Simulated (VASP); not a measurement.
Input of a VASP 6.6.1 run:

INCAR

```
  ALGO = Fast
  DIPOL = 0.5 0.5 0.500
  EDIFF = 1E-6
  EDIFFG = -0.01
  ENCUT = 520
  GGA = PE
  IBRION = 2
  IDIPOL = 3
  ISIF = 2
  ISMEAR = 0
  IVDW = 12
  KPAR = 4
  LASPH = True
  LCHARG = False
  LDIPOL = True
  LREAL = False
  LWAVE = False
  NELM = 120
  NSW = 90
  PREC = Accurate
  SIGMA = 0.03
```

File KPOINTS:

```
k-points
0
Gamma
  7 7 1
```

File POSCAR:

```
SrO
1.0
    3.6475679200      0.0000000000      0.0000000000
    0.0000000000      3.6475679200      0.0000000000
    0.0000000000      0.0000000000     26.8961000000
Sr O
6 6
Direct
    0.0000000000      0.0000000000      0.2602607800
    0.5000000000      0.5000000000      0.3561564700
    1.0000000000      1.0000000000      0.4520521600
    0.5000000000      0.5000000000      0.5479478400
    1.0000000000      1.0000000000      0.6438435300
    0.5000000000      0.5000000000      0.7397392200
    0.5000000000      0.5000000000      0.2602607800
    0.0000000000      1.0000000000      0.3561564700
    0.5000000000      0.5000000000      0.4520521600
    0.0000000000      1.0000000000      0.5479478400
    0.5000000000      0.5000000000      0.6438435300
    1.0000000000      1.0000000000      0.7397392200
```

Potentials or basis: VASP PAW PBE potentials, release 64 (Sr_sv, O).

Command:

```bash
$ cat potpaw_PBE.64/Sr_sv/POTCAR potpaw_PBE.64/O/POTCAR > POTCAR
$ mpirun -np 4 vasp_std > vasp.out
```

Task: What does it give for the band gap on the k mesh?

Result: 2.45 eV, direct.

Task: Estimate the energy gained by relaxing.

Result: 2.5 meV/atom.

Forces on the atoms (eV/Å):
```
Sr   0.000  0.000  0.009
Sr   0.000  0.000  0.007
Sr   0.000  0.000  0.002
Sr   0.000  0.000 -0.002
Sr   0.000  0.000 -0.007
Sr   0.000  0.000 -0.009
O    0.000  0.000  0.005
O    0.000  0.000  0.009
O    0.000  0.000 -0.003
O    0.000  0.000  0.003
O    0.000  0.000 -0.009
O    0.000  0.000 -0.005
```

As with any semilocal functional, this PBE gap is likely too small.

Timing: the PBE+D3(BJ) relaxation behind this (12 atoms in its input) took 8.5 min (wall time) on 4 MPI ranks of Intel Xeon 6975P-C (Granite Rapids). The host was shared with other jobs.
